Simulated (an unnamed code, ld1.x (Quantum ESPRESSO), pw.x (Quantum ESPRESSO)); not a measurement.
**From atom to crystal: TM potential for silver (Ag)**

- Element: Ag
- Generator: ld1.x (Quantum ESPRESSO) 7.5
- Type: norm-conserving Troullier–Martins (Kleinman–Bylander form)
- Functional: PBEsol
- Relativity: scalar-relativistic
- Frozen core: [Kr]
- Valence charge: 11
- Reference configuration: 4d10 5s1 5p0
- Partial waves: 5p (bound, empty): rc 2.75 bohr; 4d (bound): rc 1.95 bohr; 5s (bound): rc 2.00 bohr
- Local potential: the s channel
- Core correction: a·sin(br)/r model core inside 1.25 bohr

Crystal test: bcc Ag in pw.x 7.5, no spin, 14³ k-points, Fermi–Dirac smearing 0.01 Ry, cutoffs 110/440 Ry. The reference is all-electron LAPW (unnamed code) with the same functional, mesh and smearing; V0 and B0 come from Birch–Murnaghan fits to the pressures at five volumes. Errors are pseudo minus all-electron; Δ is the rms difference of the E(V) curves that follow from these fits, minima aligned, over ±6 % about the mean V0. Mesh and smearing are coarse, so the numbers serve the comparison and aren't converged zero-temperature values; the lattice is a test structure that the element need not adopt.

All-electron: a0 = 3.226 Å (V0 = 16.78 Å³/atom), B0 = 114.6 GPa.

How far does the potential miss the all-electron equation of state?

mean pressure error (GPa): +4.83; a0 (Å): 3.268; a0 error (%): +1.32; B0 error (%): -5.6; Δ (meV/atom): 16.5. The largest radius (2.75 bohr) exceeds half the bond length (2.64 bohr), so the spheres overlap, which is one possible source of error among others. This is a poor potential for the solid.

| V (Å³/atom) | P all-electron (GPa) | P pseudo (GPa) |
| --- | --- | --- |
| 15.943 | 6.78 | 12.72 |
| 16.362 | 3.10 | 8.40 |
| 16.782 | -0.02 | 4.74 |
| 17.202 | -2.65 | 1.63 |
| 17.621 | -4.87 | -1.01 |

At the middle volume, how do free energy and pressure move when the wave cutoff is lowered (ecutrho kept at four times it)?

```tsv
cutoff (Ry)	shift of F (meV/atom)	shift of P (GPa)
50	+312.2	-26.41
66	+19.5	+0.08
88	+8.1	-0.25
```

Input at the middle volume:

```
&control
  calculation='scf', prefix='x', pseudo_dir='./', outdir='./tmp', tstress=.true., disk_io='low'
/
&system
  ibrav=0, nat=1, ntyp=1, ecutwfc=110, ecutrho=440, nbnd=13,
  occupations='smearing', smearing='fd', degauss=0.01
/
&electrons
  conv_thr=1e-09, mixing_beta=0.4, electron_maxstep=70
/
ATOMIC_SPECIES
Ag 1.0 Ag.UPF
CELL_PARAMETERS angstrom
  -1.61285222 1.61285222 1.61285222
  1.61285222 -1.61285222 1.61285222
  1.61285222 1.61285222 -1.61285222
ATOMIC_POSITIONS crystal
Ag 0.0000 0.0000 0.0000
K_POINTS automatic
14 14 14 0 0 0
```

```bash
pw.x < Ag.scf.in > Ag.scf.out
```

Lines of the output:

```
Message from routine setup:
     using ibrav=0 with symmetry is DISCOURAGED, use correct ibrav instead
     lattice parameter (alat)  =       5.2790  a.u.
     unit-cell volume          =     113.2506 (a.u.)^3
     number of electrons       =        11.00
     number of Kohn-Sham states=           13
     kinetic-energy cutoff     =     110.0000  Ry
     charge density cutoff     =     440.0000  Ry
     scf convergence threshold =      1.0E-09
     Exchange-correlation= PBESOL
     number of k points=   104  Fermi-Dirac smearing, width (Ry)=  0.0100
     iteration #  1     ecut=   110.00 Ry     beta= 0.40
     total energy              =     -84.53325283 Ry
     estimated scf accuracy    <       0.07048994 Ry
     iteration #  2     ecut=   110.00 Ry     beta= 0.40
     total energy              =     -84.54605373 Ry
     estimated scf accuracy    <       0.00058353 Ry
     iteration #  3     ecut=   110.00 Ry     beta= 0.40
     total energy              =     -84.54611819 Ry
     estimated scf accuracy    <       0.00013216 Ry
     iteration #  4     ecut=   110.00 Ry     beta= 0.40
     total energy              =     -84.54612080 Ry
     estimated scf accuracy    <       0.00000210 Ry
     iteration #  5     ecut=   110.00 Ry     beta= 0.40
     total energy              =     -84.54612093 Ry
     estimated scf accuracy    <       0.00000004 Ry
     iteration #  6     ecut=   110.00 Ry     beta= 0.40
     total energy              =     -84.54612093 Ry
     estimated scf accuracy    <          4.3E-09 Ry
     iteration #  7     ecut=   110.00 Ry     beta= 0.40
     the Fermi energy is    13.4144 ev
!    total energy              =     -84.54612093 Ry
     estimated scf accuracy    <          2.9E-10 Ry
     smearing contrib. (-TS)   =      -0.00168998 Ry
     The total energy is F=E-TS. E is the sum of the following terms:
     one-electron contribution =       0.24101998 Ry
     hartree contribution      =      12.37275589 Ry
     xc contribution           =     -24.91918662 Ry
     ewald contribution        =     -72.23902020 Ry
     convergence has been achieved in   7 iterations
          total   stress  (Ry/bohr**3)                   (kbar)     P=       47.42
```

The run at the middle volume (104 k-points, 7 iterations) took about 32 s on one core of a shared host (Neoverse-V1, 32 threads, 247 GiB, load 48).
